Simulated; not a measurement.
MgPdC₄N₄: competing structures

Theory: DFT PBE, scalar-relativistic, plane waves, PAW. All cells share a 420 eV cutoff and Γ-centred k meshes spaced at most about 0.3 Å⁻¹ (about 0.25 or finer for metals, 2π included). Spin is collinear in cells that carry moments; the others ran without spin or lost their moments.

Energies over the elements count from the elements' standard structures at the same level (N₂ as a molecule), with no fitted energy shifts.

Temperature and zero-point effects are left out. Larger cells and other orderings weren't all tried, so the list isn't exhaustive. For metals, differences of a few meV/atom aren't resolved. No dispersion correction is applied, so the spacing and binding between layers, chains or molecules are poorly described (Cmmm), and this can change margins and order among such cells. Kohn–Sham gaps at this level usually fall short of measured ones. The reference form of C is held partly by dispersion forces, which this level lacks. The magnetic state reached may not be the lowest.

Invented guesses were relaxed alike, and ends that match in structure, energy and magnetic state were merged. ΔE counts from the first row. Coordination counts N atoms around C, Mg and Pd (those within 1.25 times the shortest such distance or 1.15 times the sum of covalent radii, 1.27 where that leaves under three; the shortest distance is added where it exceeds 1.18 times the sum of covalent radii). The ends were matched against large subsets of the Crystallography Open Database and the Materials Project, so a missing match doesn't prove that a structure is unreported.

```tsv
#	reached from	type and space group	atoms	Å³/atom	coordination	ΔE (meV/atom)	gap on mesh (eV)	moments	in databases
1	two interpenetrating cyanide-bridged diamond nets	P-43m (No. 215)	10	22.5	Mg 4, Pd 4 from 3.2 Å, C 1	0	0.00	parallel, 0.8 μB	no match
2	stacked square cyanide-bridged sheets	Cmmm (No. 65)	10	23.3	Mg 4 from 3.4 Å, Pd 4, C 1	9	3.44	none	no match
3	two interpenetrating cyanide-bridged diamond nets	P-43m (No. 215)	10	24.8	Mg 4 from 3.3 Å, Pd 4, C 1	224	0.00	parallel, 1.1 μB	no match
```

The lowest: Space group P-43m (No. 215), cubic, a = 6.086 Å. Mg has 4 N at 2.05 Å; around Pd lie 4 C at 2.05 Å; C is surrounded by 1 N at 1.17 Å and 1 Pd at 2.05 Å; N has 1 C at 1.17 Å and 1 Mg at 2.05 Å. Its energy over the elements is +0.33 eV/atom. A positive value: parting into the elements would lower its energy. An observed structure of this formula, if there is one, may be missing.

```
CELL_PARAMETERS angstrom
6.08580 0.00000 0.00000
0.00000 6.08580 0.00000
0.00000 0.00000 6.08580
ATOMIC_POSITIONS crystal
Mg 0.50000 0.50000 0.50000
Pd 0.00000 0.00000 0.00000
C 0.19493 0.19493 0.19493
C 0.19493 0.80507 0.80507
C 0.80507 0.19493 0.80507
C 0.80507 0.80507 0.19493
N 0.30582 0.30582 0.30582
N 0.30582 0.69418 0.69418
N 0.69418 0.30582 0.69418
N 0.69418 0.69418 0.30582
```

The second: Space group Cmmm (No. 65), orthorhombic, a = 7.578 Å, b = 8.175 Å, c = 7.522 Å. Mg is surrounded by 4 C at 2.21 Å; around Pd lie 4 N at 1.96 Å; C is surrounded by 1 N at 1.17 Å and 1 Mg at 2.21 Å; N has 1 C at 1.17 Å and 1 Pd at 1.96 Å. The shortest distance is 1.17 Å (C–N) in the first and 1.17 Å (C–N) in the second. Cells relaxed within their symmetry can be saddle points. Some types were kept out of the candidates beforehand, so the set may lack a known form.
